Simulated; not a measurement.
The cell is AlIn3As4, ordered on the zincblende lattice (Amm2) with 8 atoms a cell; cell and atoms were relaxed with r2SCAN. Around Al lie 4 As at 2.49–2.53 Å; around In lie 4 As at 2.61–2.66 Å; around In lie 4 As at 2.60–2.63 Å; around As lie 2 Al at 2.53 Å and 2 In at 2.66 Å; around As lie 1 Al at 2.49 Å and 3 In at 2.63–2.64 Å; around As lie 4 In at 2.60–2.61 Å.

Space group Amm2 (No. 38). a = 4.241 Å, b = 8.484 Å, c = 11.993 Å, α = 90.00°, β = 90.00°, γ = 90.00°
```tsv
atom	site	symmetry	x	y	z
Al	2a	mm2	0.0000	0.5000	0.5001
In	4e	m..	0.5000	0.2512	0.7501
In	2a	mm2	0.0000	0.5000	0.9992
As	2b	mm2	0.5000	0.5000	0.6147
As	4d	m..	0.0000	0.2392	0.8804
As	2b	mm2	0.5000	0.5000	0.1250
```

3 runs of the program on this cell differ in the functional (and in the settings that go with it). Levels are in eV from each run's valence top; v1 is the last filled band, c1 the first empty one.

Run A, mean stress +2.0 GPa (compression positive):
```
point     v2     v1    c1    c2
    Γ  -0.08   0.00  0.10  1.05
    Y  -1.02  -0.89  1.97  2.35
   C₀  -1.22  -0.54  2.07  2.57
```

Run B, mean stress 0.0 GPa (compression positive):
```
point     v2     v1    c1    c2
    Γ  -0.07   0.00  0.57  1.41
    Y  -1.05  -0.92  2.31  2.68
   C₀  -1.25  -0.55  2.43  2.94
```

Run C, mean stress 0.0 GPa (compression positive):
```
point     v2     v1    c1    c2
    Γ  -0.08   0.00  0.87  1.75
    Y  -1.13  -0.97  2.66  3.01
   C₀  -1.32  -0.59  2.77  3.32
```

Question: Match the runs to PBE, r2SCAN, HSE06.

Answer: A is PBE, B is r2SCAN, C is HSE06. In order of the gap: PBE 0.10, r2SCAN 0.57, HSE06 0.87 eV.

The calculation is spin-unpolarised, and the structure need not be a phase that has been made.

Spin-orbit coupling is left out, which matters wherever the heavy atoms make up the band edges.

The program warns that its thresholds are loose for a hybrid's stress.

Gaps or overlaps of about a tenth of an eV are at the limit of these meshes: between the points read a gap can be smaller or closed.

The meshes of the hybrids are coarse, so their gaps aren't converged to the digits shown.

Wall times with 8 atoms in the input: r2SCAN single point, 21 s; PBE band structure, 22 s; PBE relaxation, 40 s; r2SCAN relaxation, 84 s; HSE06 single point, 1.7 min. They ran on 4 threads of Arm Neoverse V2. Launch command: `dft run input.yaml --threads 4 --pin off --max-ram 6451MiB --backend cpu --events-out ev --progress --plain --runs-dir out`. Each time covers all that its run computed. The hosts were shared with other jobs. The program was a development build.
